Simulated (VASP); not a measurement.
# Rh (an interface model) in VASP: further runs

One crystal, Rh (an interface model), is run at these levels: PBE; tasks: relaxation of cell and atoms, single point.

Program: VASP 6.6.1. These are calculated values, not measurements. Logs are shortened: lines on timing, memory, paths and dates and some standing lists are left out, and cuts for length are marked.

## Step 1: The crystal as given

The cell holds a interface, 12 atoms: a = 2.708 Å, b = 2.708 Å, c = 26.529 Å, α = 90.00°, β = 90.00°, γ = 120.00°.

The cell was built by a generator and needn't be a form met in nature.

## Step 2: Relaxation of cell and atoms, PBE

INCAR

```
SYSTEM = Rh
PREC = Accurate ; ENCUT = 520
EDIFF = 1E-6 ; ISMEAR = 1
SIGMA = 0.1 ; LREAL = .FALSE.
LASPH = .TRUE. ; NELM = 120
ALGO = Normal ; ISIF = 3
LWAVE = .FALSE. ; LCHARG = .FALSE.
GGA = PE ; IBRION = 2
NSW = 90 ; EDIFFG = -0.01
LATTICE_CONSTRAINTS = .FALSE. .FALSE. .TRUE. ; KPAR = 4
```

KPOINTS

```
Automatic mesh
0
G
  20 20 3
  0 0 0
```

POSCAR

```
Rh
1.0
    2.7076391100      0.0000000000      0.0000000000
   -1.3538195600      2.3448842800      0.0000000000
    0.0000000000      0.0000000000     26.5293329800
Rh
12
Direct
    0.0000000000      0.0000000000      0.0000000000
    0.3333330000      0.6666670000      0.0833333500
    0.6666670000      0.3333330000      0.1666666900
    0.0000000000      0.0000000000      0.2500000400
    0.3333330000      0.6666670000      0.3333333800
    0.6666670000      0.3333330000      0.4166667300
    0.0000000000      0.0000000000      0.5000000800
    0.6666670000      0.3333330000      0.5833334200
    0.3333330000      0.6666670000      0.6666667700
    0.0000000000      0.0000000000      0.7500001100
    0.6666670000      0.3333330000      0.8333334600
    0.3333330000      0.6666670000      0.9166668100
```

Potentials or basis: VASP PAW PBE potentials, release 64 (Rh_pv).

Command:

```bash
> cat potpaw_PBE.64/Rh_pv/POTCAR > POTCAR
> mpirun -np 4 vasp_std > vasp.out
```

OUTCAR:

```text
SYSTEM = Rh
   PREC = Accurate
   ENCUT = 520
   EDIFF = 1E-6
   ISMEAR = 1
   LREAL = .FALSE.
   LASPH = .TRUE.
   NELM = 120
   ISIF = 3
   GGA = PE
   IBRION = 2
   NSW = 90
   EDIFFG = -0.01

 ion  position               nearest neighbor table
   1  0.000  0.000  0.000-  12 2.71  12 2.71  12 2.71   2 2.71   2 2.71   2 2.71
   2  0.333  0.667  0.083-   3 2.71   3 2.71   1 2.71   1 2.71   1 2.71   3 2.71
   3  0.667  0.333  0.167-   2 2.71   2 2.71   4 2.71   4 2.71   4 2.71   2 2.71
   4  0.000  0.000  0.250-   5 2.71   3 2.71   5 2.71   5 2.71   3 2.71   3 2.71
   5  0.333  0.667  0.333-   4 2.71   6 2.71   6 2.71   4 2.71   4 2.71   6 2.71
   6  0.667  0.333  0.417-   5 2.71   7 2.71   5 2.71   7 2.71   7 2.71   5 2.71
   7  0.000  0.000  0.500-   8 2.71   6 2.71   8 2.71   8 2.71   6 2.71   6 2.71
   8  0.667  0.333  0.583-   7 2.71   9 2.71   9 2.71   7 2.71   7 2.71   9 2.71
   9  0.333  0.667  0.667-  10 2.71   8 2.71   8 2.71  10 2.71  10 2.71   8 2.71
  10  0.000  0.000  0.750-   9 2.71  11 2.71   9 2.71   9 2.71  11 2.71  11 2.71
  11  0.667  0.333  0.833-  12 2.71  10 2.71  12 2.71  10 2.71  10 2.71  12 2.71
  12  0.333  0.667  0.917-   1 2.71   1 2.71   1 2.71  11 2.71  11 2.71  11 2.71

  LATTYP: Found a hexagonal cell.
 ALAT       =     2.7076391100
 C/A-ratio  =     9.7979575203

  Lattice vectors:

 A1 = (   2.7076391100,   0.0000000000,   0.0000000000)
 A2 = (  -1.3538195600,   2.3448842800,   0.0000000000)
 A3 = (   0.0000000000,   0.0000000000,  26.5293329800)

Analysis of symmetry for initial positions (statically):
=====================================================================
 Subroutine PRICEL returns:
 Original cell was already a primitive cell.

 Routine SETGRP: Setting up the symmetry group for a
 hexagonal supercell.

 Subroutine GETGRP returns: Found 24 space group operations
 (whereof 12 operations were pure point group operations)
 out of a pool of 24 trial point group operations.

The static configuration has the point symmetry D_3h.
 The point group associated with its full space group is D_6h.

Analysis of symmetry for dynamics (positions and initial velocities):
=====================================================================
 Subroutine PRICEL returns:
 Original cell was already a primitive cell.

 Routine SETGRP: Setting up the symmetry group for a
 hexagonal supercell.

 Subroutine GETGRP returns: Found 24 space group operations
 (whereof 12 operations were pure point group operations)
 out of a pool of 24 trial point group operations.

[... 131 lines left out ...]
   PSTRESS=    0.0 pullay stress
   NELECT =     180.0000    total number of electrons
   NUPDOWN=      -1.0000    fix difference up-down
   EMIN   =  10.00;   EMAX   =-10.00  energy-range for DOS
   EFERMI =   0.00;   METHOD = LEGACY
   ISMEAR =     1;   SIGMA  =   0.10  broadening in eV -4-tet -1-fermi 0-gaus
   EFERMI_NEDOS =   21; number of points for ismear=-14 and -15
   IALGO  =     38    algorithm
   IMIX   =      4    mixing-type and parameters
     AMIX     =   0.40;   BMIX     =  1.00
     AMIX_MAG =   1.60;   BMIX_MAG =  1.00
  volume/ion in A,a.u.               =      14.04        94.72
  Fermi-wavevector in a.u.,A,eV,Ry     =   1.673733  3.162897 38.115114  2.801382
  Thomas-Fermi vector in A             =   2.758652
   LORBIT       =      0    0 simple, 1 ext, 2 COOP (PROOUT), +10 PAW based schemes
   GGA     = PE    functional components
   LHFCALC =     F    Hartree Fock is set to
   AEXX    =    0.0000 exact exchange contribution
   IVDW    =     0    specifies the selected vdW correction
   LEPSILON=     F    determine dielectric tensor
   LRPA    =     F    only Hartree local field effects (RPA)
 conjugate gradient relaxation of ions
 non-spin polarized calculation
 Methfessel and Paxton  Order N= 1 SIGMA  =   0.10
  energy-cutoff  :      520.00
  volume of cell :      168.44
 maximum number of plane-waves:      4587
   NGX = 11   NGY = 11   NGZ = 99

--------------------------------------- Ionic step        1  -------------------------------------------

 number of electron     180.0000019 magnetization

 Free energy of the ion-electron system (eV)
  ---------------------------------------------------
  ext. energy  EPLUGINS =         0.00000000
  ---------------------------------------------------
  free energy    TOTEN  =       -87.02780532 eV

  energy without entropy =      -87.02582733  energy(sigma->0) =      -87.02714599

------------------------ aborting loop because EDIFF is reached ----------------------------------------

  FORCE on cell =-STRESS in cart. coord.  units (eV):
  Direction    XX          YY          ZZ          XY          YZ          ZX
  --------------------------------------------------------------------------------------
  -------------------------------------------------------------------------------------
  Total        0.2573042      0.2573042      0.3433708     -0.0000000      0.0000000      0.0000000
  in kB        2.4474787      2.4474788      3.2661451     -0.0000000      0.0000000      0.0000000
  external PRESSURE =       2.7203676 kB  Pullay stress =       0.0000000 kB
[... 217 lines left out ...]
--------------------------------------- Ionic step        6  -------------------------------------------

 number of electron     180.0000028 magnetization

 Free energy of the ion-electron system (eV)
  ---------------------------------------------------
  ext. energy  EPLUGINS =         0.00000000
  ---------------------------------------------------
  free energy    TOTEN  =       -87.02911187 eV

  energy without entropy =      -87.02733098  energy(sigma->0) =      -87.02851824

 E-fermi :  11.5231     XC(G=0): -13.8933

 val. band max:       11.5213942369   @ k =   0.4000   0.2000   0.0000
 cond. band min:      11.5238579282   @ k =   0.3000   0.0500   0.3333
 fundamental gap:      0.0024636913
 Fermi energy:        11.5230702542

 k-point     1 :       0.0000    0.0000    0.0000
  band No.  band energies     occupation
      1     -35.5049      2.00000
      2     -35.4621      2.00000
      3     -35.4599      2.00000
      4     -35.3510      2.00000
      5     -35.3277      2.00000
      6     -35.1719      2.00000
[... 2509 lines left out ...]
    101      12.0808     -0.00000
    102      12.9767     -0.00000

 [... further k-points ...]

 [bands above 102 left out]

------------------------ aborting loop because EDIFF is reached ----------------------------------------

  FORCE on cell =-STRESS in cart. coord.  units (eV):
  Direction    XX          YY          ZZ          XY          YZ          ZX
  --------------------------------------------------------------------------------------
  -------------------------------------------------------------------------------------
  Total        0.1532649      0.1532649     -0.0050008     -0.0000000     -0.0000000     -0.0000000
  in kB        1.4567671      1.4567672     -0.0475317     -0.0000000     -0.0000000     -0.0000000
  external PRESSURE =       0.9553342 kB  Pullay stress =       0.0000000 kB
[... 27 lines left out ...]
  FREE ENERGIE OF THE ION-ELECTRON SYSTEM (eV)
  ---------------------------------------------------
  free  energy   TOTEN  =       -87.0291118688 eV

  energy  without entropy=      -87.0273309800  energy(sigma->0) =      -87.02851824

 reached required accuracy - stopping structural energy minimisation
```

OSZICAR:

```text
N       E                     dE             d eps       ncg     rms          rms(c)
DAV:   1     0.258412661970E+04    0.25841E+04   -0.10826E+05 19664   0.194E+03
DAV:   2     0.311815574911E+02   -0.25529E+04   -0.24838E+04 19540   0.629E+02
DAV:   3    -0.897381400095E+02   -0.12092E+03   -0.10855E+03 20408   0.137E+02
[... 57 lines left out ...]
DAV:   2    -0.870291166784E+02   -0.12528E-03   -0.13959E-03 19136   0.185E-01    0.241E-02
DAV:   3    -0.870291628784E+02   -0.46200E-04   -0.15908E-04 21216   0.970E-02    0.766E-02
DAV:   4    -0.870291150583E+02    0.47820E-04   -0.14148E-04 20836   0.963E-02    0.194E-02
DAV:   5    -0.870291159473E+02   -0.88894E-06   -0.18647E-05 17476   0.359E-02    0.197E-02
DAV:   6    -0.870291127733E+02    0.31740E-05   -0.11335E-05 16296   0.302E-02    0.108E-02
DAV:   7    -0.870291118688E+02    0.90453E-06   -0.21616E-06 11092   0.146E-02
   6 F= -.87029112E+02 E0= -.87028518E+02  d E =-.263550E-04
```

Wall time 28 min (4 MPI ranks of Intel Xeon Platinum 8375C at 2.90GHz (Ice Lake), shared host); peak memory 1 GiB.

Results:

```
Free energy                            : -87.0291 eV
Relaxed volume                         : 14.05 Å³/atom
Relaxed cell                           : a = 2.708 Å, b = 2.708 Å, c = 26.549 Å, α = 90.00°, β = 90.00°, γ = 120.00°
Space group after relaxing (to 0.05 Å) : P6_3/mmc (No. 194)
Energy gained by relaxing              : 0.1 meV/atom
Ionic steps                            : 6
Pressure after relaxing                : 0.1 GPa
Largest force after relaxing           : 0.008 eV/Å
Band gap on the k mesh                 : none (metal or under the smearing width)
```

Forces on the atoms (eV/Å):
```
Rh   0.000  0.000  0.000
Rh   0.000  0.000  0.001
Rh   0.000  0.000  0.008
Rh   0.000  0.000  0.000
Rh   0.000  0.000 -0.008
Rh   0.000  0.000 -0.001
Rh   0.000  0.000  0.000
Rh   0.000  0.000  0.001
Rh   0.000  0.000  0.008
Rh   0.000  0.000  0.000
Rh   0.000  0.000 -0.008
Rh   0.000  0.000 -0.001
```

Stress tensor (GPa, compression positive):
```
0.15 0.00 0.00
0.00 0.15 0.00
0.00 0.00 0.00
```

The path:
| step | energy change (eV) | largest force (eV/Å) | pressure (GPa) | volume (Å³) |
| --- | --- | --- | --- | --- |
| 1 | 0.0000 | 0.0861 | 0.27 | 168.44 |
| 2 | -0.0011 | 0.0234 | -0.06 | 168.67 |
| 3 | -0.0011 | 0.0269 | -0.04 | 168.66 |
| 4 | -0.0012 | 0.0187 | 0.21 | 168.50 |
| 5 | -0.0013 | 0.0119 | 0.13 | 168.55 |
| 6 | -0.0013 | 0.0082 | 0.10 | 168.56 |

Final structure:
```
Rh
1.0
     2.70764    0.00000    0.00000
    -1.35382    2.34488    0.00000
     0.00000    0.00000   26.54917
Rh
12
Direct
  0.00000 0.00000 0.00000
  0.33333 0.66667 0.08356
  0.66667 0.33333 0.16659
  0.00000 0.00000 0.25000
  0.33333 0.66667 0.33341
  0.66667 0.33333 0.41644
  0.00000 0.00000 0.50000
  0.66667 0.33333 0.58356
  0.33333 0.66667 0.66659
  0.00000 0.00000 0.75000
  0.66667 0.33333 0.83341
  0.33333 0.66667 0.91644
```

## Step 3: Single point, PBE

INCAR

```
SYSTEM = Rh
PREC = Accurate
ENCUT = 520
EDIFF = 1E-6
ISMEAR = 1
SIGMA = 0.1
LREAL = .False.
LASPH = .True.
NELM = 60
ALGO = Normal
ISIF = 2
LWAVE = .False.
LCHARG = .False.
GGA = PE
KPAR = 4
```

KPOINTS

```
regular mesh
0
Gamma
  20 20 3
  0 0 0
```

POSCAR

```
Rh                                      
1.0
    2.7076391100      0.0000000000      0.0000000000
   -1.3538195600      2.3448842800      0.0000000000
    0.0000000000      0.0000000000     26.5491681575
  Rh            
    12
Direct
     0.0000000000000000    1.0000000000000000    0.0000000000000000
     0.3333330000000032    0.6666669999999968    0.0835563612617255
     0.6666669999999968    0.3333330000000032    0.1665940551079159
     1.0000000000000000    0.0000000000000000    0.2500000400000033
     0.3333330000000032    0.6666669999999968    0.3334060148920827
     0.6666669999999968    0.3333330000000032    0.4164437187382740
     1.0000000000000000    0.0000000000000000    0.5000000799999995
     0.6666669999999968    0.3333330000000032    0.5835564312617313
     0.3333330000000032    0.6666669999999968    0.6665941351079155
     1.0000000000000000    0.0000000000000000    0.7500001100000020
     0.6666669999999968    0.3333330000000032    0.8334060948920822
     0.3333330000000032    0.6666669999999968    0.9164437987382735
```

Potentials or basis: VASP PAW PBE potentials, release 64 (Rh_pv).

Command:

```bash
> cat potpaw_PBE.64/Rh_pv/POTCAR > POTCAR
> mpirun -np 4 vasp_std > vasp.out
```

Wall time 7.5 min (4 MPI ranks of Intel Xeon Platinum 8375C at 2.90GHz (Ice Lake), shared host); peak memory 0.98 GiB.

The run converged. Its results:

```yaml
Free_energy: -87.0292 eV
Pressure: 0.1 GPa
Largest_force: 0.009 eV/Å
Band_gap_on_the_k_mesh: none (metal or under the smearing width)
```

Forces on the atoms (eV/Å):
```
Rh   0.000  0.000  0.000
Rh   0.000  0.000  0.002
Rh   0.000  0.000  0.009
Rh   0.000  0.000  0.000
Rh   0.000  0.000 -0.009
Rh   0.000  0.000 -0.002
Rh   0.000  0.000  0.000
Rh   0.000  0.000  0.002
Rh   0.000  0.000  0.009
Rh   0.000  0.000  0.000
Rh   0.000  0.000 -0.009
Rh   0.000  0.000 -0.002
```

Stress tensor (GPa, compression positive):
```
 0.13  0.00  0.00
 0.00  0.13  0.00
 0.00  0.00 -0.01
```

Levels at points of the mesh, in eV from the Fermi level:
```
           k point  band 84  band 85  band 86  band 87  band 88  band 89  band 90  band 91  band 92  band 93
(0.00, 0.00, 0.00)    -1.21    -1.21    -1.01    -1.01    -0.99    -0.99    -0.94    -0.94    -0.81    -0.81
(0.50, 0.00, 0.00)     0.55     0.56     0.60     0.60     0.65     0.67     0.68     0.72     0.77     0.78
```

## Step 4: Single point, PBE

INCAR is that of step 3.

KPOINTS

```
regular mesh
0
Gamma
  29 29 5
  0 0 0
```

POSCAR is that of step 3.

Potentials or basis: VASP PAW PBE potentials, release 64 (Rh_pv).

Command:

```bash
> cat potpaw_PBE.64/Rh_pv/POTCAR > POTCAR
> mpirun -np 4 vasp_std > vasp.out
```

OUTCAR:

```text
SYSTEM = Rh
   PREC = Accurate
   ENCUT = 520
   EDIFF = 1E-6
   ISMEAR = 1
   LREAL = .False.
   LASPH = .True.
   NELM = 60
   ISIF = 2
   GGA = PE

 ion  position               nearest neighbor table
   1  0.000  0.000  0.000-  12 2.71  12 2.71  12 2.71   2 2.71   2 2.71   2 2.71
   2  0.333  0.667  0.084-   3 2.70   3 2.70   3 2.70   1 2.71   1 2.71   1 2.71
   3  0.667  0.333  0.167-   2 2.70   2 2.70   2 2.70   4 2.71   4 2.71   4 2.71
   4  0.000  0.000  0.250-   5 2.71   3 2.71   5 2.71   5 2.71   3 2.71   3 2.71
   5  0.333  0.667  0.333-   6 2.70   6 2.70   6 2.70   4 2.71   4 2.71   4 2.71
[... 2758 lines left out ...]
  energy-cutoff  :      520.00
  volume of cell :      168.56
      direct lattice vectors                 reciprocal lattice vectors
     2.707639110  0.000000000  0.000000000     0.369325438  0.213230139  0.000000000
    -1.353819560  2.344884280  0.000000000     0.000000000  0.426460277  0.000000000
     0.000000000  0.000000000 26.549168157     0.000000000  0.000000000  0.037665964

 POSITION                                       TOTAL-FORCE (eV/Angst)
 -----------------------------------------------------------------------------------
      0.00000      0.00000      0.00000         0.000000      0.000000      0.000000
     -0.00000      1.56326      2.21835        -0.000000      0.000000     -0.003641
      1.35382      0.78163      4.42293         0.000000     -0.000000      0.003579
      0.00000      0.00000      6.63729         0.000000      0.000000     -0.000000
     -0.00000      1.56326      8.85165        -0.000000      0.000000     -0.003579
      1.35382      0.78163     11.05623         0.000000      0.000000      0.003641
      0.00000      0.00000     13.27459         0.000000     -0.000000      0.000000
      1.35382      0.78163     15.49294         0.000000      0.000000     -0.003641
     -0.00000      1.56326     17.69752         0.000000      0.000000      0.003579
      0.00000      0.00000     19.91188         0.000000      0.000000     -0.000000
      1.35382      0.78163     22.12624         0.000000     -0.000000     -0.003579
     -0.00000      1.56326     24.33082        -0.000000      0.000000      0.003641
 -----------------------------------------------------------------------------------
    total drift:                               -0.000000     -0.000000     -0.022516

  FREE ENERGIE OF THE ION-ELECTRON SYSTEM (eV)
  ---------------------------------------------------
  free  energy   TOTEN  =       -87.0252930487 eV

  energy  without entropy=      -87.0267246202  energy(sigma->0) =      -87.02577024
```

stdout:

```text
POSCAR found type information on POSCAR Rh
 POSCAR found :  1 types and      12 ions
 scaLAPACK will be used
 LDA part: xc-table for (Slater+PW92), standard interpolation
 POSCAR, INCAR and KPOINTS ok, starting setup
 FFT: planning ... GRIDC
 FFT: planning ... GRID_SOFT
 FFT: planning ... GRID
 WAVECAR not read
 entering main loop
```

Wall time 22 min (4 MPI ranks of Intel Xeon Platinum 8375C at 2.90GHz (Ice Lake), shared host); peak memory 2.4 GiB.

What came out:

```yaml
Free_energy: -87.0253 eV
Pressure: 0.1 GPa
Largest_force: 0.004 eV/Å
Band_gap_on_the_k_mesh: none (metal or under the smearing width)
```

Forces in eV/Å, atoms in the order of the input:
```
Rh   0.000  0.000  0.000
Rh   0.000  0.000 -0.004
Rh   0.000  0.000  0.004
Rh   0.000  0.000  0.000
Rh   0.000  0.000 -0.004
Rh   0.000  0.000  0.004
Rh   0.000  0.000  0.000
Rh   0.000  0.000 -0.004
Rh   0.000  0.000  0.004
Rh   0.000  0.000  0.000
Rh   0.000  0.000 -0.004
Rh   0.000  0.000  0.004
```

## Step 5: Single point, PBE

INCAR is that of step 4.

KPOINTS

```
regular mesh
0
Gamma
  6 6 1
  0 0 0
```

POSCAR is that of step 4.

Command:

```bash
> cat potpaw_PBE.64/Rh_pv/POTCAR > POTCAR
> mpirun -np 4 vasp_std > vasp.out
```

Run time: 60 s. Hardware: 4 MPI ranks of Intel Xeon Platinum 8375C at 2.90GHz (Ice Lake), shared host; peak memory 0.3 GiB.

It converged, with:

```yaml
Free_energy: -86.5674 eV
Pressure: 0.6 GPa
Largest_force: 0.034 eV/Å
Band_gap_on_the_k_mesh: none (metal or under the smearing width)
```

Forces on the atoms (eV/Å):
```
Rh   0.000  0.000  0.000
Rh   0.000  0.000 -0.034
Rh   0.000  0.000 -0.031
Rh   0.000  0.000  0.000
Rh   0.000  0.000  0.031
Rh   0.000  0.000  0.034
Rh   0.000  0.000  0.000
Rh   0.000  0.000 -0.034
Rh   0.000  0.000 -0.031
Rh   0.000  0.000  0.000
Rh   0.000  0.000  0.031
Rh   0.000  0.000  0.034
```

Stress tensor (GPa, compression positive):
```
 2.23  0.00  0.00
 0.00  2.23  0.00
 0.00  0.00 -2.74
```

Levels at points of the mesh, in eV from the Fermi level:
```csv
k point,band 89,band 90,band 91,band 92,band 93,band 94,band 95,band 96
"(0.00, 0.00, 0.00)",-0.86,-0.83,-0.83,-0.69,-0.69,-0.52,-0.52,-0.15
"(0.50, 0.00, 0.00)",0.80,0.82,0.87,0.91,0.93,0.97,1.00,1.05
```

Caveat: the k mesh is coarse (spacing up to 0.45 Å⁻¹), so the values aren't converged.

## Step 6: Summary

```csv
task,cell,k mesh,mesh quality,gap on the mesh (eV),pressure (GPa),largest force (eV/Å)
relaxation of cell and atoms,relaxed,20 × 20 × 3,not flagged,none,0.1,0.01
single point,"P6_3/mmc, 14.05 Å³/atom",20 × 20 × 3,not flagged,none,0.1,0.01
single point,"P6_3/mmc, 14.05 Å³/atom",29 × 29 × 5,not flagged,none,0.1,-
single point,"P6_3/mmc, 14.05 Å³/atom",6 × 6 × 1,coarse,none,0.6,0.03
```

Alike in all rows: level PBE; potentials or basis VASP PAW PBE potentials, release 64 (Rh_pv); no spin polarisation; cutoff (eV) 520; smearing methfessel-paxton 0.1 eV.

Caveats: some runs use coarse meshes.

Absolute energies hang on the potentials; compare differences alone.
